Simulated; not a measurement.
# GdSi2 (MoSi2-type structure)

Level of theory: DFT, PBE+U (U_eff = 6 eV on Gd 4f), scalar-relativistic, collinear spin; plane waves to 420 eV with PAW datasets, Γ-centred 12×12×12 mesh, 0.05 eV Gaussian smearing. The datasets are the program's generated set soft_2.

```
CELL_PARAMETERS angstrom
-1.69895 1.69895 5.07034
1.69895 -1.69895 5.07034
1.69895 1.69895 -5.07034
ATOMIC_POSITIONS crystal
Gd 0.00000 0.00000 0.00000
Si 0.29493 0.29493 0.00000
Si 0.70507 0.70507 0.00000
```

The structure was built from a prototype; whether the compound forms in it isn't claimed.

The geometry is fixed. Moments are started on Gd in several ways. q is the propagation vector of an order in a doubled cell, in units of this cell's reciprocal vectors; doubled cells take an equivalent mesh or are counted from a ferromagnetic run in the same cell, unless said otherwise. Energies count from the first row, the state in which the cell was relaxed.

**Question.** Rank the starts by the energy at which they end, lowest first (meV/atom from the last run of the relaxation).
A. antiparallel, q = (0, 1/2, 0)
B. ferromagnetic
C. no spin polarisation
D. antiparallel, q = (1/2, 1/2, 1/2)
E. antiparallel, q = (0, 0, 1/2)

**Answer.** B (0.0), D (3.4), A (19.7), E (34.1), C (2851.6).

| start | largest typed moment (μB) | ΔE (meV/atom) | gap on the mesh (eV) | P (GPa) | final spin moments (μB) |
| --- | --- | --- | --- | --- | --- |
| ferromagnetic | 8.02* | 0.0 | metal | 0.0 | Gd 7.29 |
| no spin polarisation | 0.00 | 2851.6 | metal | 3.3 | none |
| antiparallel, q = (0, 0, 1/2) | 7.00* | 34.1 | metal | -0.2 | Gd 7.09, -7.09 |
| antiparallel, q = (0, 1/2, 0) | 7.00* | 19.7 | metal | 0.0 | Gd 7.20, -7.20 |
| antiparallel, q = (1/2, 1/2, 1/2) | 7.00* | 3.4 | metal | 0.0 | Gd 7.28, -7.28 |

A star marks runs that didn't start from the typed moments alone: they went on from the state of an earlier run.

The next distinct energy lies only 3.4 meV/atom above the lowest at one geometry; relaxing each state, or a finer mesh, could change the order.

The program noted a lower state or an instability beside: antiparallel, q = (0, 0, 1/2); antiparallel, q = (0, 1/2, 0). The lower rows of the table may be what it saw.

The atoms aren't at rest in: no spin polarisation (forces up to 0.23 eV/Å), so relaxing would lower that row.

The row without spin polarisation prices the pairing of the open shell's electrons, in one of several fillings that the shell can take under U, not a magnetic ordering energy.

Only orders that fit these small cells were tried, so the real crystal's order may be another.

Spin–orbit coupling, which matters for such heavy elements, is left out. Site moments are of spin, integrated over atomic spheres.

Timing: 7 of the runs behind this (inputs of 3 to 6 atoms) took 15 to 95 s of wall time each (median 63 s), on 2 threads of Arm Neoverse V1. Among them: PBE+U single point (5 runs, 3 to 6 atoms), 15 to 95 s each; PBE+U fixed-volume relaxation (3 atoms), 63 s. Launch command: `dft run input.yaml --threads 2 --pin off --max-ram 2662MiB --backend cpu --events-out ev --progress --plain --runs-dir out`. The times give a sense of scale, and aren't a controlled comparison. The hosts were shared with other jobs. The program was a development build.
